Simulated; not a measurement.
Structure: AlGaO3 on the sites of the corundum structure (relaxed group R3c), at its r2SCAN minimum. Space group R3c (No. 161), trigonal; a = 4.873 Å, c = 13.186 Å in the conventional setting, 9.04 Å³ an atom. Al is surrounded by 6 O at 1.87–1.97 Å; Ga is surrounded by 6 O at 1.91–2.08 Å; O is surrounded by 2 Al at 1.87–1.97 Å and 2 Ga at 1.91–2.08 Å.

4 runs of the program on this cell differ in the functional (and in the settings that go with it). Levels are in eV from each run's valence top; v1 is the last filled band, c1 the first empty one.

Run A, mean stress -0.7 GPa (compression positive):
```tsv
point	v5	v3	v1	c1	c2	c3
Γ	-0.50	-0.18	-0.09	6.61	9.86	11.89
T	-1.95	-0.35	-0.35	9.38	9.38	11.96
H₂	-1.21	-0.85	-0.46	9.95	9.95	11.77
L	-1.14	-0.96	-0.29	9.50	9.50	11.74
S₀	-1.15	-0.66	-0.29	9.72	9.90	11.59
F	-1.35	-0.81	-0.29	9.76	10.36	11.81
```

Run B, mean stress -0.7 GPa (compression positive):
```tsv
point	v5	v3	v1	c1	c2	c3
Γ	-0.50	-0.18	-0.09	5.88	9.09	11.12
T	-1.93	-0.35	-0.35	8.62	8.62	11.21
H₂	-1.21	-0.84	-0.46	9.18	9.18	11.01
L	-1.13	-0.95	-0.29	8.74	8.74	10.97
S₀	-1.14	-0.65	-0.28	8.95	9.13	10.83
F	-1.34	-0.80	-0.28	8.99	9.59	11.05
```

Run C, mean stress +8.5 GPa (compression positive):
```tsv
point	v5	v3	v1	c1	c2	c3
Γ	-0.45	-0.21	-0.09	4.07	7.14	9.05
T	-1.81	-0.33	-0.33	6.65	6.65	9.23
H₂	-1.13	-0.78	-0.43	7.12	7.12	9.09
L	-1.12	-0.87	-0.26	6.73	6.73	9.02
S₀	-1.06	-0.60	-0.26	6.91	7.08	8.91
F	-1.26	-0.75	-0.26	6.94	7.51	9.08
```

Run D, mean stress 0.0 GPa (compression positive):
```tsv
point	v5	v3	v1	c1	c2	c3
Γ	-0.46	-0.20	-0.09	4.81	7.95	10.07
T	-1.84	-0.34	-0.34	7.44	7.44	10.09
H₂	-1.15	-0.79	-0.43	7.93	7.93	9.96
L	-1.12	-0.88	-0.26	7.52	7.52	9.94
S₀	-1.09	-0.61	-0.26	7.71	7.90	9.76
F	-1.28	-0.76	-0.26	7.74	8.33	9.96
```

Question: Match the runs to PBE, r2SCAN, HSE06, PBE0.

Answer: A is PBE0, B is HSE06, C is PBE, D is r2SCAN. In order of the gap: PBE 4.07, r2SCAN 4.81, HSE06 5.88, PBE0 6.61 eV. The stress vanishes for r2SCAN, which relaxed the cell.

Spin-unpolarised throughout. Whether this structure exists isn't addressed.

The program warns that its thresholds are loose for a hybrid's stress.

The meshes of the hybrids are coarse, so their gaps aren't converged to the digits shown.

Wall times with 10 atoms in the input: PBE band structure, 11 s on 2 threads; r2SCAN single point, 15 s on 2 threads; PBE0 single point, 41 s on one NVIDIA H100 GPU, with 2 threads; HSE06 single point, 42 s on one NVIDIA H100 GPU, with 2 threads; PBE relaxation, 58 s on 2 threads; r2SCAN relaxation, 69 s on 2 threads. They ran on 2 threads of AMD EPYC 7R13 (Zen 3), plus one NVIDIA H100 GPU for 2 of the runs. Launch command of the longest: `dft run input.yaml --threads 2 --pin off --max-ram 29491MiB --backend cpu --events-out ev --progress --plain --runs-dir out`. Each time covers all that its run computed. The hosts were shared with other jobs. The program was a development build.
